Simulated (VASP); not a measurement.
# ZrS2 in VASP: single point with PBE

Aim: the single point of ZrS2 with PBE.

Everything below comes from runs of VASP 6.6.1. Logs are shortened: lines on timing, memory, paths and dates and some standing lists are left out, and cuts for length are marked.

## (1) The slab as given

The cell holds a slab with vacuum, 3 atoms: a = 3.693 Å, b = 3.693 Å, c = 30.437 Å, α = 90.00°, β = 90.00°, γ = 120.00°.

The cell was built by a generator and needn't be a form met in nature.

## (2) Single point, PBE

INCAR reads:

```
  PREC = Accurate
  ENCUT = 520
  EDIFF = 1E-6
  ISMEAR = 0
  SIGMA = 0.01
  LREAL = F
  LASPH = T
  NELM = 100
  ALGO = Normal
  ISIF = 2
  LWAVE = F
  LCHARG = F
  LDIPOL = T
  IDIPOL = 3
  DIPOL = 0.5 0.5 0.296
  GGA = PE
  NBANDS = 19
```

KPOINTS reads:

```
regular mesh
0
Gamma
  6 6 1
```

POSCAR reads:

```
ZrS2
1.0
    3.6927339670      0.0000000000      0.0000000000
   -1.8463669835      3.1980014248      0.0000000000
    0.0000000000      0.0000000000     30.4369424968
Zr S
1 2
Direct
    0.0000000000      0.0000000000      0.2956933010
    0.3333333333      0.6666666667      0.3428434637
    0.6666666667      0.3333333333      0.2485431383
```

Potentials or basis: VASP PAW PBE potentials, release 64 (Zr_sv, S).

Command:

```sh
$ cat potpaw_PBE.64/Zr_sv/POTCAR potpaw_PBE.64/S/POTCAR > POTCAR
$ mpirun -np 1 vasp_std > vasp.out
```

OUTCAR:

```text
PREC = Accurate
   ENCUT = 520
   EDIFF = 1E-6
   ISMEAR = 0
   LREAL = F
   LASPH = T
   NELM = 100
   ISIF = 2
   GGA = PE

 ion  position               nearest neighbor table
   1  0.000  0.000  0.296-   2 2.57   3 2.57   2 2.57   3 2.57   3 2.57   2 2.57
   2  0.333  0.667  0.343-   1 2.57   1 2.57   1 2.57
   3  0.667  0.333  0.249-   1 2.57   1 2.57   1 2.57

  LATTYP: Found a hexagonal cell.
 ALAT       =     3.6927339670
 C/A-ratio  =     8.2423870143

  Lattice vectors:

 A1 = (   3.6927339670,   0.0000000000,   0.0000000000)
 A2 = (  -1.8463669835,   3.1980014248,   0.0000000000)
 A3 = (   0.0000000000,   0.0000000000,  30.4369424968)

Analysis of symmetry for initial positions (statically):
=====================================================================
 Subroutine PRICEL returns:
 Original cell was already a primitive cell.

 Routine SETGRP: Setting up the symmetry group for a
 hexagonal supercell.

 Subroutine GETGRP returns: Found 12 space group operations
 (whereof  6 operations were pure point group operations)
 out of a pool of 24 trial point group operations.

The static configuration has the point symmetry C_3v.
 The point group associated with its full space group is D_3d.

Analysis of symmetry for dynamics (positions and initial velocities):
=====================================================================
 Subroutine PRICEL returns:
 Original cell was already a primitive cell.

 Routine SETGRP: Setting up the symmetry group for a
 hexagonal supercell.

 Subroutine GETGRP returns: Found 12 space group operations
 (whereof  6 operations were pure point group operations)
 out of a pool of 24 trial point group operations.

The dynamic configuration has the point symmetry C_3v.
 The point group associated with its full space group is D_3d.

 Subroutine INISYM returns: Found 12 space group operations
 (whereof  6 operations are pure point group operations),
 and found     1 'primitive' translations

----------------------------------------------------------------------------------------

                                     Primitive cell

  volume of cell :     359.4411

  direct lattice vectors                    reciprocal lattice vectors
     3.692733967  0.000000000  0.000000000     0.270802069  0.156347648  0.000000000
    -1.846366984  3.198001425  0.000000000     0.000000000  0.312695295  0.000000000
     0.000000000  0.000000000 30.436942497     0.000000000  0.000000000  0.032854811

  length of vectors
     3.692733967  3.692733967 30.436942497     0.312695295  0.312695295  0.032854811

  position of ions in fractional coordinates (direct lattice)
     0.000000000  0.000000000  0.295693301
     0.333333333  0.666666667  0.342843464
     0.666666667  0.333333333  0.248543138

  ion indices of the primitive-cell ions
   primitive index   ion index
                 1           1
                 2           2
                 3           3

----------------------------------------------------------------------------------------

 KPOINTS: regular mesh

Automatic generation of k-mesh.
 Grid dimensions read from file:
 generate k-points for:    6    6    1

 Generating k-lattice:

  Cartesian coordinates                     Fractional coordinates (reciprocal lattice)
     0.045133678  0.026057941  0.000000000     0.166666667 -0.000000000  0.000000000
     0.000000000  0.052115883  0.000000000     0.000000000  0.166666667  0.000000000
     0.000000000  0.000000000  0.032854811     0.000000000  0.000000000  1.000000000

  Length of vectors
     0.052115883  0.052115883  0.032854811

  Shift w.r.t. Gamma in fractional coordinates (k-lattice)
     0.000000000  0.000000000  0.000000000

 Subroutine IBZKPT returns following result:
 ===========================================

 Found      7 irreducible k-points:

 Following reciprocal coordinates:
            Coordinates               Weight
  0.000000  0.000000  0.000000      1.000000
  0.166667 -0.000000  0.000000      6.000000
  0.333333 -0.000000  0.000000      6.000000
  0.500000 -0.000000  0.000000      3.000000
  0.166667  0.166667  0.000000      6.000000
  0.333333  0.166667  0.000000     12.000000
  0.333333  0.333333  0.000000      2.000000
   k-points           NKPTS =      7   k-points in BZ     NKDIM =      7   number of bands    NBANDS=     19
   number of dos      NEDOS =    301   number of ions     NIONS =      3
   total plane-waves  NPLWV = 188160
   dimension x,y,z NGX =    28 NGY =   28 NGZ =  240
   dimension x,y,z NGXF=    56 NGYF=   56 NGZF=  480
   ions per type =               1   2
   NGX,Y,Z   is equivalent  to a cutoff of  12.61, 12.61, 13.11 a.u.
   NGXF,Y,Z  is equivalent  to a cutoff of  25.21, 25.21, 26.22 a.u.
 SYSTEM =  unknown system
   PREC   = accura    normal or accurate (medium, high low for compatibility)
   ISTART =      0    job   : 0-new  1-cont  2-samecut
   ICHARG =      2    charge: 1-file 2-atom 10-const
   ISPIN  =      1    spin polarized calculation?
   LNONCOLLINEAR =      F non collinear calculations
   LSORBIT =      F    spin-orbit coupling
   LASPH  =      T    aspherical Exc in radial PAW
   ENCUT  =  520.0 eV  38.22 Ry    6.18 a.u.   6.87  6.87 56.59*2*pi/ulx,y,z
   NELM   =    100;   NELMIN=  2; NELMDL= -5     # of ELM steps
   EDIFF  = 0.1E-05   stopping-criterion for ELM
   LREAL  =      F    real-space projection
   EDIFFG = 0.1E-04   stopping-criterion for IOM
   NSW    =      0    number of steps for IOM
   IBRION =     -1    ionic relax: 0-MD 1-quasi-New 2-CG
   NFREE  =      0    steps in history (QN), initial steepest desc. (CG)
   ISIF   =      2    stress and relaxation
   ISYM   =      2    0-nonsym 1-usesym 2-fastsym
   POTIM  = 0.5000    time-step for ionic-motion
   TEBEG  =    0.0;   TEEND  =   0.0 temperature during run
   PSTRESS=    0.0 pullay stress
   NELECT =      24.0000    total number of electrons
   NUPDOWN=      -1.0000    fix difference up-down
   EMIN   =  10.00;   EMAX   =-10.00  energy-range for DOS
   EFERMI =   0.00;   METHOD = LEGACY
   ISMEAR =     0;   SIGMA  =   0.01  broadening in eV -4-tet -1-fermi 0-gaus
   EFERMI_NEDOS =   21; number of points for ismear=-14 and -15
   IALGO  =     38    algorithm
   IMIX   =      4    mixing-type and parameters
     AMIX     =   0.40;   BMIX     =  1.00
     AMIX_MAG =   1.60;   BMIX_MAG =  1.00
  volume/ion in A,a.u.               =     119.81       808.54
  Fermi-wavevector in a.u.,A,eV,Ry     =   0.664155  1.255071  6.001552  0.441102
  Thomas-Fermi vector in A             =   1.737755
   LORBIT       =      0    0 simple, 1 ext, 2 COOP (PROOUT), +10 PAW based schemes
   GGA     = PE    functional components
   LHFCALC =     F    Hartree Fock is set to
   AEXX    =    0.0000 exact exchange contribution
   IVDW    =     0    specifies the selected vdW correction
   LEPSILON=     F    determine dielectric tensor
   LRPA    =     F    only Hartree local field effects (RPA)
 non-spin polarized calculation
 Gauss-broadening in eV      SIGMA  =   0.01
  energy-cutoff  :      520.00
  volume of cell :      359.44
 maximum number of plane-waves:      9722
 NGX is ok and might be reduce to    28
   NGX = 13   NGY = 13   NGZ =113

 dipolmoment           0.000000      0.000000      0.000001 electrons x Angstroem

 number of electron      24.0000001 magnetization

 dipolmoment           0.000000      0.000000     -0.000000 electrons x Angstroem

 Free energy of the ion-electron system (eV)
  ---------------------------------------------------
  ext. energy  EPLUGINS =         0.00000000
  ---------------------------------------------------
  free energy    TOTEN  =       -21.42441878 eV

  energy without entropy =      -21.42441878  energy(sigma->0) =      -21.42441878

 E-fermi :  -4.2748     XC(G=0):  -2.1557

 val. band max:       -4.3941533741   @ k =   0.0000   0.0000   0.0000
 cond. band min:      -3.1508822736   @ k =   0.5000  -0.0000   0.0000
 fundamental gap:      1.2432711005
 Fermi energy:        -4.2748421381

 k-point     1 :       0.0000    0.0000    0.0000
  band No.  band energies     occupation
      1     -53.2749      2.00000
      2     -31.3328      2.00000
      3     -31.1812      2.00000
      4     -31.1812      2.00000
      5     -16.7242      2.00000
      6     -15.5620      2.00000
[... 11 lines left out ...]
     18       1.1663      0.00000
     19       1.6759      0.00000

 k-point     2 :       0.1667   -0.0000    0.0000
  band No.  band energies     occupation
      1     -53.2705      2.00000
      2     -31.3196      2.00000
      3     -31.2434      2.00000
      4     -31.1946      2.00000
      5     -16.4626      2.00000
      6     -15.6059      2.00000
[... 11 lines left out ...]
     18       1.8485      0.00000
     19       2.1789      0.00000

 k-point     3 :       0.3333   -0.0000    0.0000
  band No.  band energies     occupation
      1     -53.2619      2.00000
      2     -31.3661      2.00000
      3     -31.2920      2.00000
      4     -31.2213      2.00000
      5     -15.9706      2.00000
      6     -15.6088      2.00000
[... 11 lines left out ...]
     18       2.4877      0.00000
     19       3.2788      0.00000

 k-point     4 :       0.5000   -0.0000    0.0000
  band No.  band energies     occupation
      1     -53.2576      2.00000
      2     -31.4256      2.00000
      3     -31.2786      2.00000
      4     -31.2345      2.00000
      5     -15.8979      2.00000
      6     -15.3952      2.00000
[... 11 lines left out ...]
     18       2.0450      0.00000
     19       2.8504      0.00000

 k-point     5 :       0.1667    0.1667    0.0000
  band No.  band energies     occupation
      1     -53.2641      2.00000
      2     -31.3233      2.00000
      3     -31.2999      2.00000
      4     -31.2264      2.00000
      5     -16.0500      2.00000
      6     -15.6623      2.00000
[... 11 lines left out ...]
     18       2.7586      0.00000
     19       2.9740      0.00000

 k-point     6 :       0.3333    0.1667    0.0000
  band No.  band energies     occupation
      1     -53.2576      2.00000
      2     -31.3936      2.00000
      3     -31.2800      2.00000
      4     -31.2664      2.00000
      5     -15.7794      2.00000
      6     -15.5269      2.00000
[... 11 lines left out ...]
     18       3.1316      0.00000
     19       3.6523      0.00000

 k-point     7 :       0.3333    0.3333    0.0000
  band No.  band energies     occupation
      1     -53.2554      2.00000
      2     -31.3490      2.00000
      3     -31.3490      2.00000
      4     -31.2727      2.00000
      5     -15.5844      2.00000
      6     -15.5844      2.00000
[... 11 lines left out ...]
     18       4.3066      0.00000
     19       4.6733      0.00000

------------------------ aborting loop because EDIFF is reached ----------------------------------------

 vacuum level on the upper side and lower side of the slab       (xc-potential included)        -0.007        -0.007

  FORCE on cell =-STRESS in cart. coord.  units (eV):
  Direction    XX          YY          ZZ          XY          YZ          ZX
  --------------------------------------------------------------------------------------
  -------------------------------------------------------------------------------------
  Total        0.0755720      0.0755720      0.2675007     -0.0000000      0.0000000      0.0000000
  in kB        0.3368555      0.3368555      1.1923613     -0.0000000      0.0000000      0.0000000
  external PRESSURE =       0.6220241 kB  Pullay stress =       0.0000000 kB

 VOLUME and BASIS-vectors are now :
 -----------------------------------------------------------------------------
  energy-cutoff  :      520.00
  volume of cell :      359.44
      direct lattice vectors                 reciprocal lattice vectors
     3.692733967  0.000000000  0.000000000     0.270802069  0.156347648  0.000000000
    -1.846366984  3.198001425  0.000000000     0.000000000  0.312695295  0.000000000
     0.000000000  0.000000000 30.436942497     0.000000000  0.000000000  0.032854811

 POSITION                                       TOTAL-FORCE (eV/Angst)
 -----------------------------------------------------------------------------------
      0.00000      0.00000      9.00000         0.000000      0.000000      0.000000
     -0.00000      2.13200     10.43511         0.000000     -0.000000      0.101678
      1.84637      1.06600      7.56489        -0.000000      0.000000     -0.101678
 -----------------------------------------------------------------------------------
    total drift:                                0.000000      0.000000      0.000004

  FREE ENERGIE OF THE ION-ELECTRON SYSTEM (eV)
  ---------------------------------------------------
  free  energy   TOTEN  =       -21.4244187829 eV

  energy  without entropy=      -21.4244187829  energy(sigma->0) =      -21.42441878

 vacuum level on the upper side and lower side of the slab         2.069         2.069
```

It took 50 s on 1 thread of Intel Xeon 6975P-C (Granite Rapids), shared host; peak memory 0.45 GiB.

What came out:

| Item | Value |
| --- | --- |
| Free energy | -21.4244 eV |
| Largest force | 0.102 eV/Å |
| Band gap on the k mesh | 1.24 eV, indirect (least direct gap 1.69 eV) |

Forces on the atoms (eV/Å):
```
Zr   0.000  0.000  0.000
S    0.000  0.000  0.102
S    0.000  0.000 -0.102
```
